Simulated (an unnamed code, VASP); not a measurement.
**TiS: VASP beside the unnamed code**

The input INCAR:

```
SYSTEM = TiS
  PREC = Accurate
  ENCUT = 520
  EDIFF = 1E-6
  ISMEAR = 0
  SIGMA = 0.05
  LREAL = .False.
  LASPH = .True.
  NELM = 80
  ALGO = Normal
  ISIF = 2
  LWAVE = .False.
  LCHARG = .False.
  ISPIN = 2
  MAGMOM = 1 -1 0 0
  LORBIT = 11
  LMAXMIX = 4
  LDAU = .True.
  LDAUTYPE = 2
  LDAUL = 2 -1
  LDAUU = 8 0
  LDAUJ = 0 0
  LDAUPRINT = 1
  METAGGA = R2SCAN
  LMIXTAU = .True.
```

KPOINTS

```
Automatic mesh
0
Gamma
  6 6 6
  0 0 0
```

POSCAR

```
TiS
1.0
   -1.8043288800      3.1251893000      3.5218711900
    3.6086577700      0.0000000000      3.5218711900
    1.8043288900      3.1251893000      0.0000000000
Ti S
2 2
Direct
    0.0000000000      0.0000000000      0.0000000000
    0.5000000000      0.5000000000      0.5000000000
    0.0833333333      0.4166666667      0.2500000000
    0.5833333333      0.9166666667      0.7500000000
```

File input.yaml:

```yaml
crystal:
  lattice:
    - [-1.80432888, 3.1251893, 3.52187119]
    - [3.60865777, 0.0, 3.52187119]
    - [1.80432889, 3.1251893, 0.0]
  atoms:
    - { symbol: Ti, position: [0.0, 0.0, 0.0], spin: 1.0 }
    - { symbol: Ti, position: [0.5, 0.5, 0.5], spin: -1.0 }
    - { symbol: S, position: [0.0833333333, 0.4166666667, 0.25] }
    - { symbol: S, position: [0.5833333333, 0.9166666667, 0.75] }
hamiltonian:
  xc: r2scan
  pseudopotentials: { kind: paw }
  hubbard: { sites: [{ species: Ti, l: d, u_eff: 8.0 }] }
magnetization:
  spin_polarized: true
kpoints:
  mp_grid: { grid: [6, 6, 6] }
scf:
  occupations: { method: gaussian, width: 0.05 }
output:
  forces: true
  stress: true
  eigenvalues: true
  write_density: true
  write_potential: true
  elf: true
  volumetric_format: npy
```

The cell comes from a database or a generator and needn't be the stable form of this composition.

Alike in both runs: task single point; functional r2SCAN; k mesh 6 × 6 × 6; occupations gaussian, width 0.05 eV; collinear spin, antiferromagnetic start; Hubbard terms Ti d U = 8 eV.

|  | VASP | unnamed code |
| --- | --- | --- |
| version | VASP 6.6.1 | unnamed code |
| potentials or method | VASP PAW PBE potentials, release 64 (Ti_sv, S) | unnamed-code PAW |
| plane-wave cutoff (eV) | 520 | 500 |
| valence electrons in the cell | 36 | 36 |

|  | VASP | unnamed code | unnamed code less VASP |
| --- | --- | --- | --- |
| gap on the k mesh at the Fermi level (eV) | 2.03 | 2.55 | +0.522 |
| least direct gap on the mesh (eV) | 2.88 | 2.97 | +0.090 |
| pressure (GPa) | 2.4 | 5.4 | +2.92 |
| largest component of the traceless stress (GPa) | 6.04 | 5.97 | -0.064 |
| rms of the force components (eV/Å) | 0.093 | 0.104 | +0.0118 |
| net moment per atom (μB) | 0.00 | 0.00 | 0.000 |
| size of the moment on the site where the two differ most (μB) | 1.75 | 1.68 | -0.068 |

Site moments also hang on the region over which each program counts them. The programs project onto different local orbitals, so the same U acts differently. Atom by atom the forces differ by 0.012 eV/Å (rms over components).

Caveats: the PAW data sets were made with another functional, which shifts forces and pressure a little (VASP); the magnetic or orbital state may not be the lowest (unnamed code); the PAW data sets come from PBE, with cores solved anew for the run's functional, which leaves a small shift of forces and pressure (unnamed code). A k mesh can miss the band edges. The state reached can hang on the start; a lower one may exist.

Time and hardware:

|  | VASP | unnamed code |
| --- | --- | --- |
| wall time | not given | 147 s |
| run on | 1 core | 2 threads |
| processor | Intel Xeon 6975P-C (Granite Rapids) | Intel Xeon Platinum 8175M (Skylake/Cascade Lake) |
| launch command | `mpirun -np 1 vasp_std > vasp.out` | `dft run input.yaml --threads 2 --pin off --max-ram 5632MiB --backend cpu --events-out ev --progress --plain --runs-dir out` |

Each run was timed once on a shared host, so it is rough. A run may also have computed things that aren't shown. The unnamed code was a development build. These times show the scale of the cost.
